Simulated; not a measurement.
An input:

```yaml
crystal:
  lattice:
    - [-3.9586174209, 3.9255210283, 1.6043201193]
    - [3.9255210283, -3.9586174209, 1.6043201193]
    - [2.1748321127, 2.1748321127, -1.6649362229]
  atoms:
    - { symbol: Tl, position: [0.9990123474, 0.0009876526, 0.0] }
    - { symbol: Tl, position: [0.7509876526, 0.2490123474, 0.5] }
hamiltonian:
  xc: lda
  pseudopotentials:
    kind: paw_fr
    paw:
      Tl: "pseudopotentials/Tl.paw"
basis:
  ecutwfc: 420
  fft_grid_basis: typed
kpoints:
  mp_grid: { grid: [12, 12, 10], shift: [0, 0, 0] }
magnetization:
  noncollinear: true
  spin_orbit: true
scf:
  occupations: { method: fermi_dirac, width: 0.1 }
```

Terminal output

```
Warning: the record states the generating functional pbe (its physics header spells it `PBE`), which answers neither for hamiltonian.xc's functional nor for the lda family's — results may be inconsistent (PPs are generated against a specific XC)
Engine: dft, aarch64-unknown-linux-gnu
Pseudopotentials: kind: paw_fr
Pseudopotential: Tl, paw_fr, valence charge 13, recommended cutoff 420 eV (normal) 
Functional definition: SPW92
  exchange = slater_x
  correlation = pw_c
non-collinear run that drives no moment, with spin-orbit: no starting moment large enough to seed its density (crystal.atoms[].spin), no starting occupations that ask for one, no magnetisation constraint and no magnetic field, so the semilocal B_xc is pinned to zero
Crystal: 2 atoms, lattice volume = 54.583 Å³
Basis set: ecut = 420 eV, 1065 PW (Γ)
Bands: 34, of which v1, the nominal top of the filled ones, is band 26 counted from 1 (25 counted from 0)
Symmetry: 4 space group operations + 4 with time reversal
Magnetic group: BNS 15.86 (UNI 93), of the structure as read, at distance tolerance 3.8e-5 Å
k-points: 398 of 1440
Projection manifold: j_resolved (fully-relativistic pseudo-atomic orbitals)
Non-local potential: Tl, projectors of the file, l = 0: 2, l = 1: 4, l = 2: 4, l = 3: 2
PAW form: soft (Blöchl's): semilocal exchange-correlation on the pseudo side does not see the compensation charge
PAW frozen core: Tl, regenerated for the run's functional, and the local potential with it (the file was generated under x = pbe(κ = 0.804, μ = 0.2195149727645171), c = pbe(β = 0.06672455060314922))
PAW one-centre angular grid: Tl, 590 points (default); XC on 64 Gauss nodes
Initial density: superposition of atomic densities (chi_scale 0.1, normalization cell)
Initial wavefunctions: pseudopotential atomic-orbital guess
Functional: x = slater, c = lda
SCF iter   1: F=—  HF=-22361.564283 eV  |F-HF|=—  |Δ(HF+E_count)|=         —  Δρ=1.73e-2  dr2=2.11e-1  dr2_m=0.00e0 (ungated)  ethr=3.10e-3  |M|=0.00e0 ∫|m|=0.00e0 μB  |m|>n=0.0e0 m-floor=0.0e0 τ_xc=0.0e0  β_m=0.30  ⟨swp⟩=7.6  Hψ=35300  notcnv=0  defer=26
spin=Noncollinear: Kerker preconditioning applied to the charge; magnetization (m_x, m_y, m_z) channels mix plain (no charge-response kernel on spin).
SCF iter   2: F=—  HF=-22361.508199 eV  |F-HF|=—  |Δ(HF+E_count)|=   5.61e-2  Δρ=1.18e-2  dr2=1.00e-1  dr2_m=0.00e0 (ungated)  ethr=8.12e-4  |M|=0.00e0 ∫|m|=0.00e0 μB  |m|>n=0.0e0 m-floor=0.0e0 τ_xc=0.0e0  β_m=0.60  ⟨swp⟩=1.0  Hψ=8373  notcnv=0  defer=110
SCF iter   3: F=—  HF=-22361.468703 eV  |F-HF|=—  |Δ(HF+E_count)|=   3.95e-2  Δρ=2.76e-3  dr2=2.71e-3  dr2_m=0.00e0 (ungated)  ethr=3.86e-4  |M|=0.00e0 ∫|m|=0.00e0 μB  |m|>n=0.0e0 m-floor=0.0e0 τ_xc=0.0e0  β_m=0.80  ⟨swp⟩=2.0  Hψ=12898  notcnv=0  defer=110
SCF iter   4: F=—  HF=-22361.468420 eV  |F-HF|=—  |Δ(HF+E_count)|=   2.83e-4  Δρ=3.25e-4  dr2=5.59e-5  dr2_m=0.00e0 (ungated)  ethr=1.04e-5  |M|=0.00e0 ∫|m|=0.00e0 μB  |m|>n=0.0e0 m-floor=0.0e0 τ_xc=0.0e0  β_m=0.84  ⟨swp⟩=2.0  Hψ=12246  notcnv=0  defer=438
SCF iter   5: F=—  HF=-22361.468413 eV  |F-HF|=—  |Δ(HF+E_count)|=   6.27e-6  Δρ=1.06e-4  dr2=5.81e-6  dr2_m=0.00e0 (ungated)  ethr=2.15e-7  |M|=0.00e0 ∫|m|=0.00e0 μB  |m|>n=0.0e0 m-floor=0.0e0 τ_xc=0.0e0  β_m=0.92  ⟨swp⟩=2.0  Hψ=7227  notcnv=0  defer=438
SCF iter   6: F=—  HF=-22361.468415 eV  |F-HF|=—  |Δ(HF+E_count)|=   2.20e-6  Δρ=1.50e-5  dr2=1.83e-7  dr2_m=0.00e0 (ungated)  ethr=2.24e-8  |M|=0.00e0 ∫|m|=0.00e0 μB  |m|>n=0.0e0 m-floor=0.0e0 τ_xc=0.0e0  β_m=0.96  ⟨swp⟩=2.8  Hψ=11187  notcnv=0  defer=438
SCF iter   7: F=-22361.468415 eV  HF=-22361.468416 eV  |F-HF|=1.47e-8  |Δ(HF+E_count)|=   4.51e-8  Δρ=5.41e-6  dr2=3.12e-8  dr2_m=0.00e0 (ungated)  ethr=3.85e-10  |M|=0.00e0 ∫|m|=0.00e0 μB  |m|>n=0.0e0 m-floor=0.0e0 τ_xc=0.0e0  ⟨swp⟩=2.0  Hψ=13545  notcnv=0
SCF 1 converged in 7 iterations: F = -22361.468415 eV  dr2 = 3.12e-8
SCF converged after 7 iterations
Magnetization: |M| = 0.0000 μB,  M = (+0.0000, +0.0000, +0.0000) μB
Absolute magnetization: 0.0000 μB (∫|m|)
  site 0: m = (+0.0000, +0.0000, +0.0000) μB, |m| = 0.0000 μB  (R = 1.32 Å)
  site 1: m = (+0.0000, +0.0000, +0.0000) μB, |m| = 0.0000 μB  (R = 1.32 Å)
Free energy (F): -22361.468415 eV
Harris-Foulkes:  -22361.468416 eV  (|F-HF|=1.47e-8)
Internal energy: -22361.434850 eV  (E = F + TS)
E sigma→0 (E₀):  -22361.451633 eV
Entropy (-TS):   -0.033566 eV (-16.783 meV/atom)
Fermi energy:    10.468855 eV
--- Per-component energies (eV) ---
  E_band       = 23.598829
  E_kinetic    = 668.904910
  E_local      = -1701.489218  (includes V_loc(G=0)·N_el)
  E_nonlocal   = 641.175411
  E_hartree    = 626.083906
  E_xc         = -458.061157
  E_vxc        = -287.001044  (∫ρ·V_xc dr)
  E_paw        = -19806.234495  (= ΣΔE_a)
  E_vpaw       = -550.157024  (= ΣTr[D̂ρ^β])
  E_aug_tail   = 0.000063  (compensation charges beyond the density's cutoff)
  E_ewald      = -2331.594483
  E_core_change = -0.219785  (= ΣΔE_core)
  E_smearing   = -0.033566  (= −TS)
  E_closure    = -0.000000  (closes the sum)
  Σ components = -22361.468415   (vs F -22361.468415, Δ=0.00e0)
```

Cost: the run behind this (2 atoms in its input) needed 32 s (wall time) on 2 threads (processor not recorded). The program was a development build.
